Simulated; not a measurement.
Computed with DFT PBE, scalar-relativistic, plane waves, PAW. All cells share a 420 eV cutoff and Γ-centred k meshes spaced at most about 0.3 Å⁻¹ (about 0.25 or finer for metals, 2π included). No spin polarisation.

These are static total energies at zero pressure.

Problem. Which of these relaxed structures of Lu₅N is the lowest in energy?
A. Space group F-43m (No. 216), cubic, a = 8.753 Å. Lu on a site of symmetry -43m has 12 Lu at 3.63 Å and 4 N at 3.79 Å; Lu on a site of symmetry 3m has 6 Lu at 3.07–3.12 Å, 3 Lu at 3.63 Å and 3 N at 3.63 Å; N is surrounded by 16 Lu at 3.63–3.79 Å (long against covalent radii, as for large ions).
B. Space group P6/mmm (No. 191), hexagonal, a = 6.045 Å, c = 5.799 Å. Lu on a site of symmetry mmm has 4 Lu at 3.02 Å and 4 Lu at 3.38 Å; Lu on a site of symmetry -6m2 has 9 Lu at 3.38–3.49 Å and 3 N at 3.49 Å; N has 6 Lu at 3.49 Å and 12 Lu at 4.19 Å.

Solution. A. The other, B, lies 272 meV/atom higher. Counting Lu atoms around N (those within 1.25 times the shortest such distance or 1.15 times the sum of covalent radii, 1.27 where that leaves under three; a plus sign parts nearer from farther groups; the shortest distance is added where it exceeds 1.18 times the sum of covalent radii): A has N 16 from 3.6 Å; B has N 6+12 from 3.5 Å. Both come from invented guesses. The lowest form computed isn't among them: it has space group P6/mmm (No. 191), 25.1 Å³/atom and lies 0.30 eV/atom below the best shown. Even the lowest of the cells shown lies +1.14 eV/atom against the elements.

Cells relaxed within their symmetry can be saddle points. Some candidate types were left out of the draw beforehand, so a known form may be missing.
